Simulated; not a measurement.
System: SrCoO2, 4 atoms in the cell.

```
Co Sr O
1.0
     4.06302    0.07020   -0.01721
     0.07020    3.87165    0.07088
    -0.01491    0.06142    3.49415
Co Sr O
1 1 2
Direct
  0.23697 0.89092 0.62401
  0.74926 0.38430 0.09057
  0.75626 0.91082 0.58364
  0.22684 0.36945 0.56783
```

Method: PBE+U, plane waves, PAW datasets (generated soft set 1) (development build).

Cutoff 420 eV; k-mesh 2×2×2 Γ-centred; Fermi–Dirac smearing of 0.15 eV; starting moments Co1 3 μB; U(eff) = 4 eV on Co d (Dudarev, default projectors).

As given, the pressure is 3.76 GPa.

```csv
atom,Fx (eV/Å),Fy (eV/Å),Fz (eV/Å),moment (μB)
Co1,0.471,-0.932,-0.843,2.26
Sr2,-0.201,0.144,0.022,0.00
O3,-0.807,-0.779,0.480,0.02
O4,0.536,1.563,0.341,0.05
```
Site moments are counted near each atom and needn't add up to the net moment.

(1) The cell is scaled to 98 % of its volume at fixed fractional coordinates. What happens?

Answers

(1) The pressure rises by 2.49 GPa to 6.25 GPa, a clamped-ion bulk modulus of about 123 GPa at this volume, and the free energy changes by +8.5 meV/atom.

```csv
atom,Fx (eV/Å),Fy (eV/Å),Fz (eV/Å),moment (μB)
Co1,0.541,-1.043,-0.834,2.25
Sr2,-0.230,0.175,0.002,0.00
O3,-0.884,-0.820,0.484,0.02
O4,0.568,1.683,0.348,0.06
```
Site moments are counted near each atom and needn't add up to the net moment.

The stress includes the program's correction for the finite plane-wave basis.

The k-mesh is coarse, so these values belong to this mesh and can lie far from the converged ones. The cell is a model and need not be the structure known for this compound. With open shells the self-consistent state may not be the lowest one.
